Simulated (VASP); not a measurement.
# SiS: excitations by TDDFT

SiS, molecule in box, 2 atoms in the cell. PBE0, TDDFT by the Casida equation; PAW potentials Si, S (PBE set).

Kernel: hybrid exchange, triplet.

## Input

INCAR.step1:
```
  PREC = Accurate
  ENCUT = 260
  ISMEAR = 0
  SIGMA = 0.02
  EDIFF = 1E-5
  LASPH = True
  LWAVE = True
  LCHARG = False
  NBANDS = 45
```

INCAR.step2:
```
  PREC = Accurate
  ENCUT = 260
  ISMEAR = 0
  SIGMA = 0.02
  EDIFF = 1E-7
  LASPH = True
  LWAVE = True
  LCHARG = False
  LOPTICS = True
  ALGO = Normal
  NBANDS = 45
  NEDOS = 2000
  CSHIFT = 0.1
  GGA = PE
  LHFCALC = True
  AEXX = 0.25
  ISTART = 1
  PRECFOCK = Fast
  HFRCUT = -1
```

INCAR.step3:
```
  PREC = Accurate
  ENCUT = 260
  ISMEAR = 0
  SIGMA = 0.02
  EDIFF = 1E-7
  LASPH = True
  LWAVE = False
  LCHARG = False
  ALGO = TDHF
  NBANDS = 48
  NBANDSO = 5
  NBANDSV = 36
  IBSE = 2
  NBSEEIG = 6
  LHARTREE = True
  LADDER = True
  LFXC = True
  ENCUTGW = 150
  GGA = PE
  LHFCALC = True
  AEXX = 0.25
  ISTART = 1
  PRECFOCK = Fast
  HFRCUT = -1
  ANTIRES = 0
  OMEGAMAX = 25
  CSHIFT = 0.15
  NOMEGA = 1000
  LTRIPLET = True
```

KPOINTS:
```
k-points
0
Gamma
  1 1 1
```

POSCAR:
```
SiS
1.0
   10.9000000000      0.0000000000      0.0000000000
    0.0000000000     10.9000000000      0.0000000000
    0.0000000000      0.0000000000     10.9000000000
Si S
1 1
Direct
    0.5000000000      0.5000000000      0.4114990358
    0.5000000000      0.5000000000      0.5885009642
```

Commands (each step's output is kept before the next begins):
```
cat potpaw_PBE.64/Si/POTCAR potpaw_PBE.64/S/POTCAR > POTCAR
cp INCAR.step1 INCAR
mpirun -np 4 vasp_gam > vasp.out
cp INCAR.step2 INCAR
mpirun -np 4 vasp_gam > vasp.out
cp INCAR.step3 INCAR
mpirun -np 4 vasp_gam > vasp.out
```

## Result

- First excitation (eV): 3.68
- Binding of the first excitation (eV): 2.024

Lowest excitations:

| Energy (eV) |
|---|
| 3.684 |
| 3.684 |
| 3.897 |
| 4.024 |
| 4.024 |
| 4.150 |
| 6.760 |
| 6.936 |

Make-up of the lowest excitation on this mesh, one of several of nearly equal energy, so its shares depend on the choice among them:

| k point | From band | To band | Share |
|---|---|---|---|
| 0.000 0.000 0.000 | 5 | 6 | 0.57 |
| 0.000 0.000 0.000 | 5 | 7 | 0.43 |
| 0.000 0.000 0.000 | 5 | 25 | 0.00 |
| 0.000 0.000 0.000 | 2 | 6 | 0.00 |
| 0.000 0.000 0.000 | 5 | 13 | 0.00 |
| 0.000 0.000 0.000 | 2 | 7 | 0.00 |

The lowest pair of one-particle levels lies at 5.708 eV and the first excitation at 3.684 eV, 2.024 eV lower.

Half of the first excitation's weight sits on 1 of 180 pairs.

Limits: The strengths that the program prints for triplets aren't physical; they are zero without spin-orbit coupling.

VASP 6.6.1 took 48 s on 4 cores (Intel Xeon Platinum 8559C (Emerald Rapids)), a shared host.
